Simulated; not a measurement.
# AgBiSe2: a single-point run

The task is a single-point run on AgBiSe2. The structure is shown as the input types it. The cell is built on a prototype (ordering on rocksalt) and needn't be the phase found in nature.

Method: density functional or hybrid calculation with the settings of its input, plane waves (as first typed).

3 further runs of the same task are left out: 1 for a known fault of the program, 2 that didn't finish.

### Step 1. The structure to begin with

The structure is trigonal, space group R-3m (No. 166). The conventional cell has a = 4.173 Å, b = 4.173 Å, c = 19.783 Å, α = 90.00°, β = 90.00°, γ = 120.00°. Ag (site symmetry -3m) is surrounded by 6 Se at 2.88 Å. Around Bi (site symmetry -3m) lie 6 Se at 2.96 Å. Around Se (site symmetry 3m) lie 3 Ag at 2.88 Å and 3 Bi at 2.96 Å.

The input asks for a charge of +2 e on the cell.

As a file:

```cif
data_structure
_symmetry_space_group_name_H-M 'P 1'
_symmetry_Int_Tables_number 1
_cell_length_a 7.0206
_cell_length_b 7.0206
_cell_length_c 7.0206
_cell_angle_alpha 34.582
_cell_angle_beta 34.582
_cell_angle_gamma 34.582
_cell_volume 99.47
loop_
_atom_site_label
_atom_site_type_symbol
_atom_site_fract_x
_atom_site_fract_y
_atom_site_fract_z
_atom_site_occupancy
Ag1 Ag 0.00000 0.00000 0.00000 1
Bi1 Bi 0.50000 0.50000 0.50000 1
Se1 Se 0.25380 0.25380 0.25380 1
Se2 Se 0.74620 0.74620 0.74620 1
```

### Step 2. The run

input.yaml

```yaml
crystal:
  lattice:
    - [2.0867156728, 1.2047658554, 6.59419848]
    - [-2.0867156728, 1.2047658554, 6.59419848]
    - [0.0, -2.4095317108, 6.59419848]
  atoms:
    - { symbol: Ag, position: [1.0, 0.0, 0.0] }
    - { symbol: Bi, position: [0.5, 0.5, 0.5] }
    - { symbol: Se, position: [0.2538022233, 0.2538022233, 0.2538022233] }
    - { symbol: Se, position: [0.7461977767, 0.7461977767, 0.7461977767] }
kpoints:
  mp_grid: { grid: [6, 6, 6] }
hamiltonian:
  xc: r2scan
scf:
  occupations: { method: fixed }
  n_extra_bands: 5
  max_iter: 58
output:
  forces: true
  stress: true
  eigenvalues: true
total_charge: 2
```

Command:

```
dft run input.yaml --threads 4 --pin off --max-ram 3686MiB --backend cpu --events-out ev --progress --plain --runs-dir out
```

What happens when this is run?

This run ends as converged, with warnings (band overlap at count, metallic iterate, unresolved pair at count). Its log warns: «a fill by count may have filled part of one level: at k-index 0 the highest filled band, 9.429620 eV, and the lowest empty band, 9.429620 eV, stand 3.553e-15 eV apart ...»

Look at the input: total_charge is 2. The net charge is not the one intended, so the run treats another number of electrons.

To check: delete total_charge (the default then holds).

Of two timed runs behind this (inputs of 4 atoms), the shorter took 6.7 s of wall time and the longer 7 s, on 4 threads of Arm Neoverse V1. Among them: r2SCAN single point, 6.7 s. The hosts were shared, and the program was a development build.
